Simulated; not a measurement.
## EuCd, relaxed from a CsCl-type start to space group P4/mmm (read at 0.02 Å)

Computed with an electronic-structure code (plane waves, PAW, 420 eV cutoff): PBE, scalar-relativistic, collinear spin, 10×10×5 k-mesh, Gaussian smearing of 0.05 eV. The datasets are the program's generated set soft_2.

```
CELL_PARAMETERS angstrom
3.90136 0.00000 0.00000
0.00000 3.94262 3.94262
0.00000 0.00000 7.88523
ATOMIC_POSITIONS crystal
Eu 0.00000 0.00000 0.00000
Cd 0.50000 0.50000 0.00000
Eu 0.00000 0.00000 0.50000
Cd 0.50000 0.50000 0.50000
```

The structure was built from a prototype; whether the compound forms in it isn't claimed.

Magnetic state: antiferromagnetic, site spin moments Eu 6.89, -6.89 μB.

The geometry was relaxed with PBE and stays fixed; the gap of the first row includes a band path, the others are on their meshes. A negative pressure means that the level wants a smaller cell.

```csv
level,k-mesh,gap (eV),P (GPa),largest spin moment (μB),f electrons (Löwdin),rough cost (core-min)
PBE,10×10×5,metal,0.0,6.89,6.86,–
```

Problem. What do the gap, the largest spin moment and the pressure become under PBEsol (10×10×5)?

Solution. Gap zero (metallic), pressure -2.4 GPa, largest spin moment 6.87 μB.

Problem. What do the gap, the largest spin moment and the pressure become under LDA (10×10×5)?

Solution. Gap zero (metallic), pressure -4.3 GPa, largest spin moment 6.86 μB.

Problem. What do the gap, the largest spin moment and the pressure become under r²SCAN (10×10×5, 500 eV)?

Solution. Gap zero (metallic), pressure -0.6 GPa, largest spin moment 6.97 μB; cost roughly 2.6 core-minutes.

**Reading the ladder.**

To first order a pressure P at this geometry moves the equilibrium volume by ΔV/V ≈ P/B0, with B0 = 31 GPa from PBE's equation of state: r²SCAN −0.56/31.2 = −1.8 %, about 29.8 Å³/atom; PBEsol −2.44/31.2 = −7.8 %, about 28.0 Å³/atom (from 30.32). These are estimates, not relaxations, and those over 6 % overshoot where the cell shrinks, since it stiffens.

The pressures rise from LDA over PBEsol to PBE. The gradient terms favour an uneven density and so weaken the binding; PBEsol's are smaller than PBE's, and LDA has none.

No row holds spin–orbit coupling, which matters for elements this heavy.

Without a U the 4f levels of Eu lie too near the Fermi level, so their share of the states there, and what hangs on it, is overstated. The run wasn't fully tested for a lower electronic state.

Levels after the first row that show no cost went on from its state.

Pressures are a third of the stress tensor's trace; costs are rough, on shared cores (Arm Neoverse V2).
